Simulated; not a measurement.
# BN: the cell at several levels of theory

The task here is to estimate one member of a computed series from the others.

The runs shown are made with an electronic-structure code. PAW datasets, plane waves, zero pressure. Spin-unpolarised throughout. Whether this structure exists isn't addressed.

### The cell

In-plane lattice: a = 2.379 Å, b = 2.379 Å, γ = 120.0°; thickness between the outer nuclei 0.40 Å. Near B stand 3 N at 1.43 Å; near N stand 3 B at 1.43 Å.

Structure file:

```
B N
1.0
     2.37934    0.00000    0.00000
    -1.18967    2.06057    0.00000
     0.00000    0.00000   16.00000
B N
1 1
Direct
  0.33333 0.66667 0.50000
  0.66667 0.33333 0.52500
```
Periodic in the plane only; c spans the vacuum.

Set-up of the first run:

Input file input.yaml:

```yaml
crystal:
  lattice:
    - [2.3793424431, 0.0, 0.0]
    - [-1.1896712215, 2.060571, 0.0]
    - [0.0, 0.0, 16.0]
  atoms:
    - { symbol: B, position: [0.3333333333, 0.6666666667, 0.5] }
    - { symbol: "N", position: [0.6666666667, 0.3333333333, 0.525] }
  periodic: [true, true, false]
kpoints:
  mp_grid: { grid: [12, 12, 1] }
hamiltonian:
  xc: pbe
scf:
  occupations: { method: fermi_dirac, width: 0.02 }
relax:
  f_tol: 0.005
  cell: {}
```

Among the steps run: PBE: cell and atoms; r2SCAN: cell and atoms; PBEsol: cell and atoms; Relaxation with LDA; Relaxing with HSE06.

One table of the session follows, with a row left open; its other results are not shown here.

| level | a (Å) | area (Å²/atom) |
| --- | --- | --- |
| PBE | 2.512 | 2.732 |
| r2SCAN | 2.500 | 2.706 |
| PBEsol | 2.504 | 2.715 |
| LDA | ? | ? |
| HSE06 | 2.495 | 2.696 |

**Question.** Estimate the row for LDA.

As computed: a (Å): 2.488; area (Å²/atom): 2.680. In the column «a (Å)» it is the lowest.

From the start to the first minimum the area moved by +11.5 %. The area runs from LDA (least) to PBE (most), a spread of 1.9 %, or 1.0 % in length if all axes shared it alike. The meshes differ: PBE 12×12×1, r2SCAN 12×12×1, PBEsol 12×12×1, LDA 12×12×1, HSE06 9×9×1.

Limits of these values: Warnings in the runs' records: band table not solved further, structure snapped to symmetry, slab cell height set, xc potential rough in thin density.

Wall time of the runs with 2 atoms in the input: PBEsol relaxation, 6.2 s; LDA relaxation, 11 s; r2SCAN relaxation, 37 s; HSE06 relaxation, 41 s; PBE relaxation, 46 s. They ran on one NVIDIA H100 GPU, with 2 threads of AMD EPYC 7R13 (Zen 3). The times give a sense of scale, and aren't a controlled comparison. The hosts were shared, so the times are rough. The program was a development build.
